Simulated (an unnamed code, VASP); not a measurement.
# Two plane-wave programs on InGaP2

```xyz
16
Lattice="-0.0046 5.6652 5.6527 5.6652 -0.0046 5.6527 5.6607 5.6607 0.0000" Properties=species:S:1:pos:R:3 pbc="T T T"
In    0.0000    0.0000   -0.0094
In    2.8303    2.8303   -0.0094
In    2.8363   -0.0059    2.8255
In    2.8244    5.6666    2.8255
Ga    5.6644    2.8266    2.8293
Ga   -0.0037    2.8340    2.8293
Ga    2.8303    2.8303    5.6513
Ga    5.6607    5.6607    5.6513
P     1.3498    1.4805    1.4765
P     4.3108    4.1801    1.4765
P     4.2470    1.5322    4.2392
P     6.9588    4.2439    4.2392
P     1.4136    4.1285    4.2392
P     4.3625    7.0774    4.2392
P     4.3009    4.1901    7.0122
P     7.0204    7.1313    7.0122
```

The cell was built by a generator and needn't be a form met in nature.

Alike in both runs: functional PBEsol; k mesh 4 × 4 × 4; occupations gaussian, width 0.02 eV; no spin polarisation.

The unnamed code relaxed the structure, and its values are those at the end. VASP's run is a single point on that final structure, the one shown.

|  | VASP | unnamed code |
| --- | --- | --- |
| version | VASP 6.6.1 | unnamed code |
| potentials or method | VASP PAW PBE potentials, release 64 (In_d, Ga_d, P) | scalar-relativistic, plane waves, PAW |
| plane-wave cutoff (eV) | 520 | 420 |
| valence electrons in the cell | 144 | 144 |

|  | VASP | unnamed code | unnamed code less VASP |
| --- | --- | --- | --- |
| gap on the k mesh at the Fermi level (eV) | 0.76 | 0.76 | 0.000 |
| least direct gap on the mesh (eV) | 0.76 | 0.76 | 0.000 |
| pressure (GPa) | 0.0 | 0.0 | 0.00 |
| rms of the force components (eV/Å) | 0.005 | 0.001 | -0.0036 |

Caveats: the PAW data sets were made with another functional, which shifts forces and pressure a little (VASP); spin-orbit coupling is left out, which moves the levels of the heavy elements. A k mesh can miss the band edges.
